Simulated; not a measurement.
What DFT gives for KLuS$_{2}$

```
Lu S K
1.0
     1.97980    3.42911    0.00000
    -1.97980    3.42911    0.00000
     0.00000   -2.28607    7.55278
Lu S K
1 2 1
Direct
  0.50000 0.50000 0.50000
  0.23030 0.23030 0.69090
  0.76970 0.76970 0.30910
  0.00000 0.00000 0.00000
```

Level: PBE, no spin polarisation; 420 eV; 8×8×8 Γ-centred mesh; fermi-dirac occupations (width 0.1 eV); the program, fixed geometry.

**Question.** Is there a gap, and of what kind?

**Answer.** The gap is 2.37 eV, indirect (the least direct gap found is 3.14 eV).

**Question.** What is the formation energy?

**Answer.** -1.85 eV an atom against the elements' usual phases (free molecules for gases, crystals otherwise, with no correction for O₂ or N₂), so it is bound against them; other compounds may still compete. Relaxing would lower it.

**Question.** What is the character of the valence top and the conduction bottom?

**Answer.** Within 0.7 eV of the edges, the states project mainly on S p (91 %) below the gap and on Lu d (69 %) above it.

**Question.** Is the cell too large or too small?

**Answer.** The pressure is 0.0 GPa (compression positive), so with the atoms held at these fractions the cell is close to zero pressure. The principal stresses -1.1, 0.5, 0.5 GPa differ, so its shape would change too.

**Question.** Which atom feels the largest force, and which way?

**Answer.** The largest is on S2 (and as large on other atoms): 0.36 eV/Å, components (0.00, 0.00, 0.36). It makes 122° with the line to a nearest neighbour, Lu1 at 2.70 Å.

Origin: a known structure type with other elements, at an estimated volume, so it need not be a known compound.

Time and hardware: the run behind this (4 atoms in its input) took 24 s of wall time on one thread (processor not recorded). The program was a development build.
